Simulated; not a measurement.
The calculation used an electronic-structure code, DFT PBE, scalar-relativistic, plane waves, PAW. All cells share a 420 eV cutoff and Γ-centred k meshes spaced about 0.3 Å⁻¹ or finer (0.25 for metals, 2π included). No spin polarisation.

All energies are static (0 K, no zero-point motion).

Two forms of ZnSnN2 were relaxed alike.

A.

Space group P-4m2 (No. 115). a = 3.414 Å, b = 3.414 Å, c = 4.763 Å, α = 90.00°, β = 90.00°, γ = 90.00°
```json
{"atom": "Zn", "site": "1a", "symmetry": "-4m2", "x": "0.0000", "y": "0.0000", "z": "0.0000"}
{"atom": "Sn", "site": "1c", "symmetry": "-4m2", "x": "0.5000", "y": "0.5000", "z": "0.5000"}
{"atom": "N", "site": "2g", "symmetry": "2mm.", "x": "0.0000", "y": "0.5000", "z": "0.2442"}
```

B.

Space group I-42d (No. 122). a = 4.799 Å, b = 4.799 Å, c = 9.666 Å, α = 90.00°, β = 90.00°, γ = 90.00°
| atom | site | symmetry | x | y | z |
| --- | --- | --- | --- | --- | --- |
| Zn | 4a | -4.. | 0.0000 | 0.5000 | 0.2500 |
| Sn | 4b | -4.. | 0.5000 | 0.0000 | 0.2500 |
| N | 8d | .2. | 0.2463 | 0.7500 | 0.1250 |

Question: Which would you expect to be lower, and how large is the difference?

Answer: They are level within the accuracy (3 meV/atom apart, with B the lower in these runs). A has Zn and Sn ordered on zinc blende sites, space group P-4m2 (No. 115), 13.9 Å³/atom and no gap on its mesh; B has the chalcopyrite type, space group I-42d (No. 122), 13.9 Å³/atom and no gap. Counting N atoms around Sn and Zn (those within 1.25 times the shortest such distance or 1.15 times the sum of covalent radii), A and B both have Zn 4, Sn 4. Both come from trial cells of a structure search.

The zero gap of P-4m2, I-42d may come from the functional, which often closes small gaps. Cells relaxed within their symmetry can be saddle points.

Cost: of two of the runs behind this (PBE cell relaxation; inputs of 4 to 8 atoms), the shorter took 57 s of wall time and the longer 2.5 min, on one thread of Intel Xeon Platinum 8259CL (Skylake/Cascade Lake). Launch command: `dft run input.yaml --threads 1 --pin off --max-ram 2560MiB --backend cpu --events-out ev --progress --plain --runs-dir out`. The hosts were shared, so the times are rough. The program was a development build.
